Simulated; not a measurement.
A crystal relaxed with r2SCAN has space group R-3m:H (No. 166) and a = 2.921 Å, c = 14.312 Å.

| atom | site | x | y | z |
| --- | --- | --- | --- | --- |
| Xx | 3a | 0.0000 | 0.0000 | 0.0000 |
| Ga | 3b | 0.6667 | 0.3333 | 0.8333 |
| N | 6c | 0.3333 | 0.6667 | 0.9201 |

With r2SCAN the valence top lies at k = (0.294, 0.383, 0.383) and the conduction bottom at F, 3.06 eV higher; the smallest vertical gap, at F, is 3.58 eV. The HSE06 gap is indirect, 3.78 eV (k = (0.294, 0.383, 0.383) to F), below the direct gap of 4.33 eV at F. PBE gives an indirect gap of 2.42 eV, from k = (0.300, 0.400, 0.400) to F; the least direct gap is 2.91 eV at F. Meshes: r2SCAN 10×10×10, HSE06 8×8×8, PBE 10×10×10. r2SCAN's ε∞ is 5.8 along all three axes, to this precision.

**Question.** Which element is Xx?
A. B
B. In
C. Al
D. Tl

**Answer.** C. Xx is Al: AlGaN₂ as one 4-atom ordering (R-3m) on the rocksalt lattice. Al is surrounded by 6 N at 2.04 Å; Ga is surrounded by 6 N at 2.09 Å; N is surrounded by 3 Al at 2.04 Å and 3 Ga at 2.09 Å.

No spin polarisation and no zero-point or thermal motion; the cell was built from a prototype and may be hypothetical.

Where an edge lies off the special points, it is a point of the mesh or the k point where a search put PBE's edge or least direct gap, reused for the other functionals, whose own edges may lie a little apart.

Coordinates of k points refer to the reciprocal vectors of the primitive cell of the runs.

Run times: 7 timed runs behind this (inputs of 4 atoms) took 1.3 s to 1.8 min of wall time each (median 9.9 s), on 2 threads of AMD EPYC 9R45 (Zen 5). For example: PBE band structure, 1.3 s; r2SCAN single point, 2.4 s; PBE relaxation, 7.8 s; r2SCAN relaxation, 9.9 s; HSE06 single point, 1.8 min. Each time covers all that its run computed. The hosts were shared, and the program was a development build.
